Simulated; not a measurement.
Crystal: PtS.

```
Pt S
1.0
     0.00000    2.66755    2.66755
     2.66755    0.00000    2.66755
     2.66755    2.66755    0.00000
Pt S
1 1
Direct
  0.50000 0.50000 0.50000
  0.00000 0.00000 0.00000
```

The cell comes from a database or a generator and needn't be the stable form of this composition.

| Quantity | Value |
| --- | --- |
| Program | unnamed code |
| Task | relaxation of cell and atoms |
| Functional | HSEsol |
| Potentials or basis | built-in PAW |
| Cutoff | 420 eV (not typed: the program's choice for these potentials) |
| k mesh | 5 × 5 × 5 |
| Occupations | fermi-dirac, width 0.05 eV |
| Spin | no spin polarisation |

At the start: volume 18.98 Å³/atom.

Q: Where does the relaxation end?

A: It ends after 6 steps and the volume is 15.20 Å³/atom (-19.9 %); space group Fm-3m (No. 225, to 0.05 Å).

Step by step:
```
step  energy change (eV)  largest force (eV/Å)  volume (Å³)
   1              0.0000                0.0000        37.96
   2             -0.5933                0.0000        32.80
   3             -0.6510                0.0000        29.11
   4             -0.6835                0.0000        30.49
   5             -0.6837                0.0000        30.40
   6             -0.6817                0.0000        30.40
```

Final structure:
```yaml
crystal:
  lattice:
    - [0.00000, 2.47725, 2.47725]
    - [2.47725, 0.00000, 2.47725]
    - [2.47725, 2.47725, 0.00000]
  atoms:
    - { symbol: Pt, position: [0.50000, 0.50000, 0.50000] }
    - { symbol: S, position: [0.00000, 0.00000, 0.00000] }
```

Caveat: the k mesh is coarse (spacing up to 0.41 Å⁻¹), so the values aren't converged, least of all with exact exchange; the volume moved by over 15 %; the plane-wave basis is chosen anew once the cell has moved, so the energies of steps on either side of that aren't comparable; the PAW data sets come from PBE, with cores solved anew for the run's functional, which leaves a small shift of forces and pressure.

The HSEsol cell relaxation behind this (2 atoms in its input) took 46 s of wall time on one NVIDIA H100 GPU, with 2 threads of AMD EPYC 7R13 (Zen 3). The host was shared, and the program was a development build.
